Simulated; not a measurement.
Structures of Co3N: which is lowest?

Plane-wave DFT with scalar-relativistic PAW potentials, cutoff 420 eV, Γ-centred meshes chosen by cell and gap, Gaussian smearing with energies taken to zero width. Every cell was relaxed (cell and atoms) in a run of its own, within the symmetry of its start. Functional: PBE.

Relaxed structures (starts from databases or built by putting these elements on another compound's sites):
A. P6/mmm, 4 atoms in the computed cell, a = 3.831 Å, c = 3.567 Å; sites (symmetry × multiplicity) Co -6m2 × 2 + 6/mmm × 1, N 6/mmm × 1; start: built
B. Pm-3m, 4 atoms in the computed cell, a = 3.674 Å; sites (symmetry × multiplicity) Co 4/mm.m × 3, N m-3m × 1; start: built
C. I4/mmm, 4 atoms in the computed cell, a = 3.246 Å, c = 7.676 Å; sites (symmetry × multiplicity) Co -4m2 × 4 + 4/mmm × 2, N 4/mmm × 2; start: built
D. Fm-3m, 4 atoms in the computed cell, a = 5.429 Å; sites (symmetry × multiplicity) Co -43m × 8 + m-3m × 4, N m-3m × 4; start: built
E. P6_3/mmc, 8 atoms in the computed cell, a = 6.179 Å, c = 2.510 Å; sites (symmetry × multiplicity) Co mm2 × 6, N -6m2 × 2; start: built

**Question.** Rank them by energy. Could pressure change the order?

**Answer.**
```tsv
structure	group	E − E(lowest) (meV/atom)	V (Å³/atom)	gap on mesh (eV)
B	Pm-3m	0.0	12.40	0.00
E	P6_3/mmc	56	10.37	0.00
A	P6/mmm	287	11.34	0.00
C	I4/mmm	562	10.11	0.00
D	Fm-3m	596	10.00	0.00
```

B is lowest, 56 meV/atom under E. E is denser by 2.03 Å³/atom, so pressure favours it: ΔE/ΔV, with ΔE in eV and 1 eV/Å³ = 160.2 GPa, gives about 4.5 GPa for equal enthalpy if both cells were rigid, a rough figure since the two compress differently. Other structures may lie lower than all of these, and vibrations aren't counted.

Moments started parallel, and an antiferromagnetic order may lie lower. Magnetic cells started from one order each; another order can shift an energy by tens of meV per atom.

Cost: 5 timed runs behind this (PBE cell relaxation; inputs of 4 to 8 atoms) needed 76 s to 20 min of wall time each (median 2.8 min), on one thread of various AMD EPYC and Arm Neoverse processors. Launch command: `dft run input.yaml --threads 1 --pin off --max-ram 2560MiB --backend cpu --events-out ev --progress --plain --runs-dir out`. The hosts were shared, and the program was a development build.
